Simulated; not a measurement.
Relaxing Cd2As3I

Method: DFT PBE, scalar-relativistic, plane waves, PAW. Cutoff 420 eV, Γ-centred k mesh, Gaussian smearing, no spin polarisation in the final step.

Cd2As3I was placed on the sites of a reported LaAl3Pd2 cell (P6/mmm, No. 191), with I in place of La, Cd in place of Pd, As in place of Al, at a guessed volume.

```
Cd As I
1.0
     6.19958    0.00000    0.00000
    -3.09979    5.36899    0.00000
     0.00000    0.00000    4.75724
Cd As I
2 3 1
Direct
  0.33333 0.66667 0.00000
  0.66667 0.33333 0.00000
  0.50000 0.00000 0.50000
  0.50000 0.50000 0.50000
  0.00000 0.50000 0.50000
  0.00000 0.00000 0.00000
```

Cell and atoms relax at zero pressure; the relaxation can't lower the symmetry of the start.

Energies over the elements count from the elements' standard structures at the same level, with no empirical corrections.

Question: Describe the relaxed structure.

Answer: It keeps P6/mmm (No. 191). Conventional cell: a = 5.756 Å, c = 5.088 Å. Cd has 6 As at 3.04 Å, 3 Cd at 3.32 Å and 3 I at 3.32 Å; As is coordinated by 4 As at 2.88 Å and 4 Cd at 3.04 Å; I is coordinated by 6 Cd at 3.32 Å (next As at 3.84 Å).

```
Cd As I
1.0
     5.75617    0.00000    0.00000
    -2.87808    4.98499    0.00000
     0.00000    0.00000    5.08775
Cd As I
2 3 1
Direct
  0.33333 0.66667 0.00000
  0.66667 0.33333 0.00000
  0.50000 0.00000 0.50000
  0.50000 0.50000 0.50000
  0.00000 0.50000 0.50000
  0.00000 0.00000 0.00000
```

Question: What are its volume, energy, density and gap?

Answer: The volume per atom is 24.33 Å³, the density is 6.56 g/cm³ and the energy over the elements is 0.23 eV/atom. The gap on the 12×12×8 mesh is 0 eV (a metal).

The final run used a 12×12×8 mesh on its 6-atom cell and 0.10 eV smearing. For metals, differences of a few meV/atom aren't resolved. Spin–orbit coupling is left out. Symmetry constrained the relaxation, so the result can be a saddle point. The steps took of the order of 7 core-minutes in all.